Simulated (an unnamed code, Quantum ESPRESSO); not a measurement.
# LiH (Fm-3m): phonons by linear response, part 2 of 5

How does LiH (Fm-3m) vibrate, and is this structure a minimum?

Quantum ESPRESSO 7.5; DFT LDA, scalar-relativistic, plane waves, PseudoDojo norm-conserving pseudopotentials.

So far. Step 2 (A first look): A gap of 2.7 eV opens on this mesh, so the crystal is taken as an insulator; the start stands at -4.1 GPa. Step 4 (Ground state): The cell stands at -0.043 GPa, close enough for phonons. The relaxed cell has a = 3.909 Å (conventional setting).

The database entry behind the starting cell differs from later determinations by our own check (the deuteride, about 0.2 % short), so it need not match the best structure at ambient conditions.

### Step 5. Linear response on the mesh

Linear response treats each wavevector in the unit cell, with no supercell; the 4×4×4 mesh fixes the range of the force constants to be had.

The input, ph.in:

```
phonons
&inputph
   prefix = 'x'
   outdir = './tmp'
   fildyn = 'x.dyn'
   tr2_ph = 1.0d-18
   epsil = .true.
   ldisp = .true.
   nq1 = 4
   nq2 = 4
   nq3 = 4
/
```

Launch:

```sh
> OMP_NUM_THREADS=1 mpirun -n 4 ph.x -nk 4 -in ph.in > ph.out
```

Numbers of over 12 decimals in the logs are rounded to 6 here.

The log of the run:

```text
[banners, grids, parts of the stress and lines that vanish by symmetry left out]
[banner, memory and clock lines left out]
Program PHONON v.7.5

[...]
Exchange-correlation= PW
                           (   1   4   0   0   0   0   0)
[...]
(   8 q-points):
[...]
kinetic-energy cut-off    =      74.0000  Ry
     charge density cut-off    =     296.0000  Ry
     convergence threshold     =      1.0E-18
[...]
Exchange-correlation= PW
                           (   1   4   0   0   0   0   0)
[...]
q = (   0.0000000   0.0000000   0.0000000 )
     49 Sym.Ops. (with q -> -q+G )
     G cutoff =  409.1916  (   8657 G-vectors)     FFT grid: ( 30, 30, 30)
     number of k points=    72
[...]
Mode symmetry, O_h (m-3m)  point group:
[...]
Dielectric constant
[...]
End of electric fields calculation
          Dielectric constant in cartesian axis
          (       5.009671691      -0.000000000      -0.000000000 )
          (      -0.000000000       5.009671691       0.000000000 )
          (      -0.000000000       0.000000000       5.009671691 )
          Effective charges (d Force / dE) in cartesian axis without acoustic sum rule applied (asr)
           atom    1  Li    Mean Z*:        1.02671
      Ex  (        1.02671       -0.00000       -0.00000 )
      Ey  (       -0.00000        1.02671        0.00000 )
      Ez  (       -0.00000        0.00000        1.02671 )
           atom    2  H     Mean Z*:       -1.02746
      Ex  (       -1.02746        0.00000        0.00000 )
      Ey  (        0.00000       -1.02746       -0.00000 )
      Ez  (        0.00000       -0.00000       -1.02746 )
          Effective charges Sum: Mean:       -0.00075
[...]
Effective charges (d Force / dE) in cartesian axis with asr applied:
           atom    1  Li    Mean Z*:        1.02709
[...]
atom    2  H     Mean Z*:       -1.02709
[...]
Representation #   1 modes #   1   2   3
[...]
End of self-consistent calculation
     Convergence has been achieved
     Representation #   2 modes #   4   5   6
[...]
End of self-consistent calculation
     Convergence has been achieved
[...]
Dielectric constant in cartesian axis
          (       5.009671691      -0.000000000      -0.000000000 )
          (      -0.000000000       5.009671691       0.000000000 )
          (      -0.000000000       0.000000000       5.009671691 )
          Effective charges (d Force / dE) in cartesian axis without acoustic sum rule applied (asr)
           atom    1  Li    Mean Z*:        1.02671
      Ex  (        1.02671       -0.00000       -0.00000 )
      Ey  (       -0.00000        1.02671        0.00000 )
      Ez  (       -0.00000        0.00000        1.02671 )
           atom    2  H     Mean Z*:       -1.02746
      Ex  (       -1.02746        0.00000        0.00000 )
      Ey  (        0.00000       -1.02746       -0.00000 )
      Ez  (        0.00000       -0.00000       -1.02746 )
          Effective charges Sum: Mean:       -0.00075
[...]
Effective charges (d Force / dE) in cartesian axis with asr applied:
           atom    1  Li    Mean Z*:        1.02709
[...]
atom    2  H     Mean Z*:       -1.02709
[...]
Effective charges (d P / du) in cartesian axis
[...]
q = (    0.000000000   0.000000000   0.000000000 )
[...]
freq (    1) =       0.033477 [THz] =       1.116681 [cm-1]
     freq (    2) =       0.033477 [THz] =       1.116681 [cm-1]
     freq (    3) =       0.033477 [THz] =       1.116681 [cm-1]
     freq (    4) =      19.411650 [THz] =     647.502959 [cm-1]
     freq (    5) =      19.411650 [THz] =     647.502959 [cm-1]
     freq (    6) =      19.411650 [THz] =     647.502959 [cm-1]
[...]
Mode symmetry, O_h (m-3m)  point group:
     freq (   1-   3) =          1.1  [cm-1]   --> T_1u G_15  G_4- I
     freq (   4-   6) =        647.5  [cm-1]   --> T_1u G_15  G_4- I
[...]
Mode symmetry, C_3v (3m)   point group:
[...]
Representation #   1 mode #   1
[...]
End of self-consistent calculation
     Convergence has been achieved
     Representation #   2 mode #   2
[...]
End of self-consistent calculation
     Convergence has been achieved
     Representation #   3 modes #   3   4
[...]
Convergence has been achieved
     Representation #   4 modes #   5   6
[...]
Convergence has been achieved
[...]
q = (   -0.250000000   0.250000000  -0.250000000 )
[...]
freq (    1) =       6.568612 [THz] =     219.105302 [cm-1]
     freq (    2) =       6.568612 [THz] =     219.105302 [cm-1]
     freq (    3) =      11.101728 [THz] =     370.313773 [cm-1]
     freq (    4) =      23.380390 [THz] =     779.885855 [cm-1]
     freq (    5) =      23.380390 [THz] =     779.885855 [cm-1]
     freq (    6) =      32.986768 [THz] =    1100.320129 [cm-1]
[...]
Mode symmetry, C_3v (3m)   point group:
     freq (   1-   2) =        219.1  [cm-1]   --> E    L_3
     freq (   3-   3) =        370.3  [cm-1]   --> A_1  L_1
     freq (   4-   5) =        779.9  [cm-1]   --> E    L_3
     freq (   6-   6) =       1100.3  [cm-1]   --> A_1  L_1
[...]
Mode symmetry, D_3d (-3m)  point group:
[...]
Representation #   1 mode #   1
[...]
Convergence has been achieved
     Representation #   2 modes #   2   3
[...]
Convergence has been achieved
     Representation #   3 mode #   4
[...]
Convergence has been achieved
     Representation #   4 modes #   5   6
[...]
Convergence has been achieved
[...]
q = (    0.500000000  -0.500000000   0.500000000 )
[...]
freq (    1) =       8.975817 [THz] =     299.401018 [cm-1]
     freq (    2) =       8.975817 [THz] =     299.401018 [cm-1]
[...]
Mode symmetry, D_3d (-3m)  point group:
     freq (   1-   2) =        299.4  [cm-1]   --> E_u  L_3'
     freq (   3-   3) =        539.6  [cm-1]   --> A_2u L_2'
     freq (   4-   5) =        834.8  [cm-1]   --> E_g  L_3
     freq (   6-   6) =       1077.4  [cm-1]   --> A_1g L_1
[...]
Mode symmetry, C_4v (4mm)  point group:
[...]
Convergence has been achieved
[...]
Convergence has been achieved
[...]
Convergence has been achieved
[...]
Convergence has been achieved
[...]
q = (    0.000000000   0.500000000   0.000000000 )
[...]
Mode symmetry, C_4v (4mm)  point group:
     freq (   1-   2) =        259.5  [cm-1]   --> E    G_5 D_5
     freq (   3-   3) =        364.7  [cm-1]   --> A_1  G_1 D_1
     freq (   4-   5) =        767.8  [cm-1]   --> E    G_5 D_5
     freq (   6-   6) =       1080.2  [cm-1]   --> A_1  G_1 D_1
[...]
Mode symmetry, C_s (m)     point group:
[...]
q = (    0.750000000  -0.250000000   0.750000000 )
[...]
Mode symmetry, C_s (m)     point group:
     freq (   1-   1) =        318.9  [cm-1]   --> A''
     freq (   2-   2) =        352.9  [cm-1]   --> A'
     freq (   3-   3) =        462.7  [cm-1]   --> A'
     freq (   4-   4) =        844.0  [cm-1]   --> A''
     freq (   5-   5) =        899.0  [cm-1]   --> A'
     freq (   6-   6) =       1038.7  [cm-1]   --> A'
[...]
Mode symmetry, C_2v (mm2)  point group:
[...]
q = (    0.500000000   0.000000000   0.500000000 )
[...]
Mode symmetry, C_2v (mm2)  point group:
     freq (   1-   1) =        288.6  [cm-1]   --> B_1  D_3  S_3
     freq (   2-   2) =        344.4  [cm-1]   --> B_2  D_4  S_4
     freq (   3-   3) =        455.6  [cm-1]   --> A_1  D_1  S_1
     freq (   4-   4) =        836.8  [cm-1]   --> B_1  D_3  S_3
     freq (   5-   5) =        866.9  [cm-1]   --> B_2  D_4  S_4
     freq (   6-   6) =       1055.0  [cm-1]   --> A_1  D_1  S_1
[...]
Mode symmetry, D_4h(4/mmm) point group:
[...]
Convergence has been achieved
[...]
Convergence has been achieved
[...]
Convergence has been achieved
[...]
Convergence has been achieved
[...]
q = (    0.000000000  -1.000000000   0.000000000 )
[...]
freq (    5) =      25.816858 [THz] =     861.157680 [cm-1]
     freq (    6) =      31.405282 [THz] =    1047.567432 [cm-1]
[...]
Mode symmetry, D_4h(4/mmm) point group:
     freq (   1-   2) =        336.8  [cm-1]   --> E_u  X_5' M_5'
     freq (   3-   3) =        450.5  [cm-1]   --> A_2u X_4' M_4'
     freq (   4-   5) =        861.2  [cm-1]   --> E_u  X_5' M_5'
     freq (   6-   6) =       1047.6  [cm-1]   --> A_2u X_4' M_4'
[...]
Mode symmetry, D_2d (-42m) point group:
[...]
Representation #   1 mode #   1
[...]
Convergence has been achieved
     Representation #   2 mode #   2
[...]
Convergence has been achieved
     Representation #   3 modes #   3   4
[...]
End of self-consistent calculation
     Convergence has been achieved
     Representation #   4 modes #   5   6
[...]
End of self-consistent calculation
     Convergence has been achieved
[...]
q = (   -0.500000000  -1.000000000   0.000000000 )
[...]
freq (    1) =      11.203189 [THz] =     373.698174 [cm-1]
     freq (    2) =      12.070406 [THz] =     402.625395 [cm-1]
     freq (    3) =      12.070406 [THz] =     402.625395 [cm-1]
     freq (    4) =      27.401225 [THz] =     914.006474 [cm-1]
     freq (    5) =      28.767236 [THz] =     959.571706 [cm-1]
     freq (    6) =      28.767236 [THz] =     959.571706 [cm-1]
[...]
Mode symmetry, D_2d (-42m) point group:
     freq (   1-   1) =        373.7  [cm-1]   --> B_2  X_3  W_2
     freq (   2-   3) =        402.6  [cm-1]   --> E    X_5  W_3
     freq (   4-   4) =        914.0  [cm-1]   --> A_1  X_1  W_1
     freq (   5-   6) =        959.6  [cm-1]   --> E    X_5  W_3
```

Read from the output:

* miss of the charge sum rule: 7.50e-4 e
* largest acoustic frequency at the zone centre before the sum rule: 1.12 cm⁻¹
* highest optical zone-centre mode (no LO-TO term): 647.5 cm⁻¹
* lowest optical zone-centre mode: 647.5 cm⁻¹
* mean high-frequency dielectric constant: 5.010
* largest Born charge in size (third of the trace): 1.028 e
* lowest mode on the q mesh (acoustic ones at the zone centre apart): 219.1 cm⁻¹

Frequencies (cm⁻¹) at each irreducible wavevector; negative means imaginary. Frequencies by wavevector:

```tsv
q (fractions)	star	mode 1	mode 2	mode 3	mode 4	mode 5	mode 6
0 0 0	1	1.12	1.12	1.12	647.5	647.5	647.5
0 0 0.25	8	219.1	219.1	370.3	779.9	779.9	1100
0 0 -0.5	4	299.4	299.4	539.6	834.8	834.8	1077
0 0.25 0.25	6	259.5	259.5	364.7	767.8	767.8	1080
0 0.25 -0.5	24	318.9	352.9	462.7	844	899	1039
0 0.25 -0.25	12	288.6	344.4	455.6	836.8	866.9	1055
0 -0.5 -0.5	3	336.8	336.8	450.5	861.2	861.2	1048
0.25 -0.5 -0.25	6	373.7	402.6	402.6	914	959.6	959.6
```

Born charge (rows field, columns displacement), before the sum rule (e), principal values of the symmetric part by kind of site:

```tsv
atom	atoms with these values	low	middle	high	mean
Li1	1	1.03	1.03	1.03	1.03
H2	1	-1.03	-1.03	-1.03	-1.03
```

In full for Li1:

```
1.03 0.00 0.00
0.00 1.03 0.00
0.00 0.00 1.03
```

High-frequency dielectric tensor:

```
5.01 0.00 0.00
0.00 5.01 0.00
0.00 0.00 5.01
```

The acoustic modes at Γ come out as far as 1.1 cm⁻¹ from zero, where they should vanish, a small numerical error; the Born charges miss their sum rule by 7.5e-4 e, which is good.

### Step 6. Fourier transform to real space

The dynamical matrices of the mesh are Fourier-transformed to force constants in real space, after the long-range dipole part is taken out.

The input, q2r.in:

```
&input
   fildyn = 'x.dyn'
   zasr = 'simple'
   flfrc = 'x.fc'
/
```

Launch:

```sh
> q2r.x < q2r.in > q2r.out
```

The log of the run:

```text
[banners, grids, parts of the stress and lines that vanish by symmetry left out]
[banner, memory and clock lines left out]
Program Q2R v.7.5

  reading grid info from file x.dyn0

  reading force constants from file x.dyn1
 macroscopic fields = T
   5.00967  -0.00000  -0.00000
  -0.00000   5.00967   0.00000
[...]
na=            1
[...]
na=            2
[...]
0.00000  -1.02746  -0.00000
   0.00000  -0.00000  -1.02746
  alpha Ewald:    1.382404
  nqs=            1
 q=   0.00000000  0.00000000  0.00000000
  reading force constants from file x.dyn2
  alpha Ewald:    1.382404
  nqs=            8
 q=  -0.25000000  0.25000000 -0.25000000
[...]
reading force constants from file x.dyn7
  alpha Ewald:    1.382404
  nqs=            3
[...]
reading force constants from file x.dyn8
  alpha Ewald:    1.382404
  nqs=            6
[...]
q=  -1.00000000 -0.50000000  0.00000000
 q=   0.00000000 -0.50000000 -1.00000000

      q-space grid ok, #points =   64

      fft-check success (sum of imaginary terms < 10^-12)
```

### Step 7. Dispersion

From the force constants any wavevector is cheap; points of the mesh come back as solved, but for the sum rule and, in polar crystals, the LO-TO term at Γ; the rest is interpolation.

The input, matdyn.in:

```
&input
   asr = 'simple'
   flfrc = 'x.fc'
   flfrq = 'x.freq'
   flvec = 'x.modes'
   q_in_band_form = .true.
   q_in_cryst_coord = .true.
/
8
  0.0000000   0.0000000   0.0000000  12  ! GAMMA
 -0.0000000   0.5000000   0.5000000  12  ! X
 -0.0000000   0.6250000   0.3750000   1  ! U
 -0.3750000   0.3750000   0.0000000  12  ! K
  0.0000000   0.0000000   0.0000000  12  ! GAMMA
  0.0000000   0.5000000   0.0000000  12  ! L
 -0.2500000   0.5000000   0.2500000  12  ! W
 -0.0000000   0.5000000   0.5000000   1  ! X
```

Launch:

```sh
> matdyn.x -in matdyn.in > matdyn.out
```

The log of the run:

```text
[banner, memory and clock lines left out]
Program MATDYN v.7.5

 mass for atomic type   1 not given; uses mass from file x.fc
 mass for atomic type   2 not given; uses mass from file x.fc
```

This step gave:

```
lowest frequency on the path : 0 cm⁻¹
```

Matdyn.x, sum rule simple. The phonon branches at the labelled points (cm⁻¹):

```tsv
point	branch 1	branch 2	branch 3	branch 4	branch 5	branch 6
Γ	0	0	0	648	648	1099
halfway	260	260	365	768	768	1080
X	337	337	450	861	861	1048
halfway	336	360	444	862	894	1035
U	333	412	423	860	962	996
jump to K	333	412	423	860	962	996
halfway	242	287	402	804	809	1083
Γ	0	0	0	648	648	1099
halfway	219	219	370	780	780	1100
L	299	299	540	835	835	1077
halfway	321	353	486	853	900	1040
W	374	403	403	914	960	960
halfway	355	360	437	890	894	1023
X	337	337	450	861	861	1048
```

The phonon branches as a text plot (rows in cm⁻¹):

```
   1081 |*********             **********************
   1035 |         *******   ***                      **      ****
    989 |                ***                           *** **
    943 |                *  *                          ******
    897 |              **    *                       ** *******
    851 |         **************                ********       **
    805 |       **             ***           ***
    759 |     **                 **        **
    713 |   **                     *     **
    667 |***                        *****
    621 |
    575 |
    529 |                                       *****
    483 |                    *                 *     **
    437 |        ************ **             **        ***  *****
    391 |       *       ******  *           *          ******
    345 |     **   *********  *  *                   *****   ****
    299 |       ***         ***** *        *   ********
    253 |    ***               *** *      *  **
    207 |   **                   **      * **
    161 |  **                     ***     *
    115 |  *                        *   **
     69 | *                          ** *
     23 |*                             *
         Γ           X  U|K            Γ         L        W     X
```

All branches are real along the path.

### Step 8. Density of states

Sums over the zone need many more wavevectors than were solved, so the interpolation is sampled on a dense mesh.

The input, matdyn.in:

```
&input
   asr = 'simple'
   flfrc = 'x.fc'
   dos = .true.
   fldos = 'x.dos'
   nk1 = 20
   nk2 = 20
   nk3 = 20
   deltaE = 1.0
/
```

Launch:

```sh
> matdyn.x -in matdyn.in > matdyn.out
```

The log of the run:

```text
[banner, memory and clock lines left out]
Program MATDYN v.7.5

 mass for atomic type   1 not given; uses mass from file x.fc
 mass for atomic type   2 not given; uses mass from file x.fc
```

Read from the output:

* share of modes beyond 3i cm⁻¹ on the dense interpolated mesh: 0
* zero-point energy per atom: 117.6 meV
* heat capacity at 300 K: 13.02 J/(mol atoms K)
* vibrational entropy at 300 K: 8.728 J/(mol atoms K)

The phonon density of states has structure finer than the step of the table below, so its rows give means over 25 cm⁻¹, whole bins alone (the curve runs from 0 to 1099 cm⁻¹). Peaks (cm⁻¹: height): total 336.0: 0.0217, 441.0: 0.0209, 840.0: 0.0235, 1043.0: 0.0124; H 840.0: 0.0233, 1043.0: 0.0124; Li 336.0: 0.0215, 441.0: 0.0208.

Tetrahedra. The phonon density of states by wavenumber; means over each step; values in 1/cm⁻¹/cell:

```tsv
wavenumber (cm⁻¹)	total	H	Li
25	5.7e-6	0	5.7e-6
50	4.4e-5	4.0e-6	3.6e-5
75	1.5e-4	1.6e-5	1.3e-4
100	3.1e-4	3.4e-5	2.7e-4
125	5.4e-4	5.3e-5	4.9e-4
150	9.0e-4	7.9e-5	8.2e-4
175	0.00142	1.1e-4	0.00131
200	0.00221	1.4e-4	0.00207
225	0.00338	1.7e-4	0.00321
250	0.00526	2.0e-4	0.00505
275	0.00847	2.2e-4	0.00824
300	0.0161	2.1e-4	0.0159
325	0.0203	1.9e-4	0.0201
350	0.0142	1.4e-4	0.0140
375	0.00877	1.1e-4	0.00866
400	0.00533	1.1e-4	0.00522
425	0.00788	1.2e-4	0.00776
450	0.0137	1.3e-4	0.0136
475	0.00626	6.6e-5	0.00620
500	0.00332	2.8e-5	0.00329
525	0.00138	7.5e-6	0.00138
550	3.4e-5	0	3.4e-5
575	0	0	0
600	0	0	0
625	0	0	0
650	9.8e-5	8.8e-5	1.0e-5
675	5.4e-4	4.9e-4	5.7e-5
700	0.00101	9.2e-4	9.0e-5
725	0.00165	0.00153	1.2e-4
750	0.00260	0.00245	1.5e-4
775	0.00413	0.00395	1.8e-4
800	0.00666	0.00646	2.0e-4
825	0.0140	0.0138	2.1e-4
850	0.0211	0.0209	1.4e-4
875	0.0128	0.0127	6.9e-5
900	0.00727	0.00724	2.7e-5
925	0.00506	0.00505	1.3e-5
950	0.00296	0.00296	4.4e-6
975	8.0e-4	8.0e-4	0
1000	0.00408	0.00408	9.0e-7
1025	0.00831	0.00829	1.9e-5
1050	0.0114	0.0113	1.1e-4
1075	0.00992	0.00961	3.0e-4
```

Harmonic thermodynamic functions per atom, summed over the density of states scaled to three modes an atom; melting is ignored. Thermodynamic functions:

```tsv
T (K)	F_vib (meV/atom)	S (J/mol-atom/K)	C_V (J/mol-atom/K)
0	117.6	0	0
50	117.6	0.058	0.236
100	117.4	0.792	2.507
200	114.8	4.407	8.403
300	108	8.728	13.02
400	96.77	12.96	16.37
500	81.28	16.88	18.66
600	61.92	20.43	20.21
700	39.06	23.63	21.28
800	13.05	26.52	22.04
900	-15.82	29.15	22.59
1000	-47.3	31.55	23
```

At 300 K the heat capacity has reached 52 % of the Dulong-Petit value.

### Step 9. Zone-centre analysis

A rigid shift of the crystal must cost nothing, but grids and finite bases break this; the acoustic sum rule is imposed before the matrix is diagonalised again. With Born charges the intensities follow, and the static dielectric tensor.

The input, dynmat.in:

```
&input
   fildyn = 'x.dyn1'
   asr = 'simple'
   fileig = 'dynmat.eig'
   lperm = .true.
/
```

Launch:

```sh
> dynmat.x -in dynmat.in > dynmat.out
```

The log of the run:

```text
[banner, memory and clock lines left out]
Program DYNMAT v.7.5

     Reading Dynamical Matrix from file x.dyn1
     ...Force constants read
     ...epsilon and Z* read
     A direction for q was not specified:TO-LO splitting will be absent

     Polarizability (A^3 units)
     multiply by 0.427980 for Clausius-Mossotti correction
         4.765786   -0.000000   -0.000000
        -0.000000    4.765786    0.000000
        -0.000000    0.000000    4.765786

     IR activities are in (D/A)^2/amu units

# mode   [cm-1]    [THz]      IR
    1     -0.00   -0.0000    0.0000
    2      0.00    0.0000    0.0000
    3      0.00    0.0000    0.0000
    4    647.51   19.4118   27.6517
    5    647.51   19.4118   27.6517
    6    647.51   19.4118   27.6517

Electronic dielectric permittivity tensor (relative, adimensional)
         5.009672   -0.000000   -0.000000
        -0.000000    5.009672    0.000000
        -0.000000    0.000000    5.009672

 ... with zone-center polar mode contributions
        14.427408   -0.000000   -0.000000
        -0.000000   14.427408    0.000000
        -0.000000    0.000000   14.427408
```

This step gave:

```
mean static dielectric constant : 14.43
```

Unit eigenvectors of the mass-weighted matrix after the sum rule; no LO-TO term. The modes at Γ (shares of kinetic energy by element, %):

```tsv
mode	frequency (cm⁻¹)	symmetry	Li %	H %
1	0.0	acoustic	87	13
2	0.0	acoustic	87	13
3	0.0	acoustic	87	13
4	647.5	T1u	13	87
5	647.5	T1u	13	87
6	647.5	T1u	13	87
```

Displacements in mode 6 (647.5 cm⁻¹), the largest set to 1:
```
Li1  0.00  0.00 -0.15
H2   0.00  0.00  1.00
```

Degenerate modes summed, no LO-TO term. Infrared lines, with heights relative to the strongest:

```tsv
position (cm⁻¹)	lines merged	label	IR intensity, relative
648	3	T1u	100
```

Static dielectric tensor (ions relaxed, fixed cell):

```
14.43  0.00  0.00
 0.00 14.43  0.00
 0.00  0.00 14.43
```

The rule moves no optical mode by more than 0.1 cm⁻¹.

(Part 2 of 5 ends here.)

[Host names and launcher messages were left out of these logs when they were recorded.]

[Logs are printed without paths, hosts, clocks, repeated set-up lines and the standing remarks that a program may print on its own settings, such as how far it seeks lower states.]

[Hosts, paths, dates, database ids (printed as entryN), source tags and the programs' standing remarks are cut or masked in the printed files.]
